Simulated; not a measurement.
The calculation used an electronic-structure code, DFT PBE, scalar-relativistic, plane waves, PAW. Each cell gets a short relaxation within its symmetry: 420 eV, a coarse mesh through Γ, smearing of 0.15 eV, at most 16 steps to 0.08 eV/Å and 0.8 GPa. No spin polarisation. Energies are free energies per atom, good to some tens of meV/atom, end volumes are rough, and groups of ends are read at 0.1 Å.

Two unrelaxed guesses for SnTeS4:

A.

Space group I-4 (No. 82). a = 5.898 Å, b = 5.898 Å, c = 8.991 Å, α = 90.00°, β = 90.00°, γ = 90.00°
```tsv
atom	site	symmetry	x	y	z
Sn	2a	-4..	0.0000	0.0000	0.0000
Te	2c	-4..	0.0000	0.5000	0.2500
S	8g	1	0.1600	0.2600	0.1400
```

B.

Space group I-4 (No. 82). a = 5.800 Å, b = 5.800 Å, c = 8.900 Å, α = 90.00°, β = 90.00°, γ = 90.00°
```csv
atom,site,symmetry,x,y,z
Sn,2d,-4..,0.5000,0.0000,0.2500
Te,2a,-4..,0.0000,0.0000,0.0000
S,8g,1,0.7600,0.7300,0.3600
```

Problem. Does the order of the two change on relaxation?

Solution. As given, B is lower by 2.16 eV/atom. Relaxed, both reach the same group and a like arrangement, but the cells still differ (a = 6.504 Å, c = 9.034 Å against a = 6.348 Å, c = 9.712 Å), so at the screen's loose tolerances they are two strained forms of one type, 0.00 eV/atom apart, too close to order. A goes from I-4 at 26.1 Å³/atom to I-4 at 31.8 Å³/atom and gains 2.44 eV/atom. B goes from I-4 at 24.9 Å³/atom to I-4 at 32.6 Å³/atom and gains 0.28 eV/atom. The closest pair in A goes from Te–S at 1.97 Å to Sn–S at 2.43 Å. The closest pair in B goes from Te–S at 2.37 Å to Sn–S at 2.43 Å. At the end, in A: Sn has 4 S at 2.43 Å; around Te lie 4 S at 2.57 Å; S has 1 Sn at 2.43 Å and 1 Te at 2.57 Å. The lowest end among all the guesses of this search lies 0.19 eV/atom under the better of the two.

These runs have no spin–orbit coupling, which can matter for Te.

Of two of the runs behind this (PBE cell relaxation; inputs of 6 atoms), the shorter took 31 s of wall time and the longer 45 s, on one thread of Intel Xeon at 2.7 GHz. Launch command: `dft run input.yaml --threads 1 --pin off --max-ram 2560MiB --backend cpu --events-out ev --progress --plain --runs-dir out`. The hosts were shared, so the times are rough. The program was a development build.
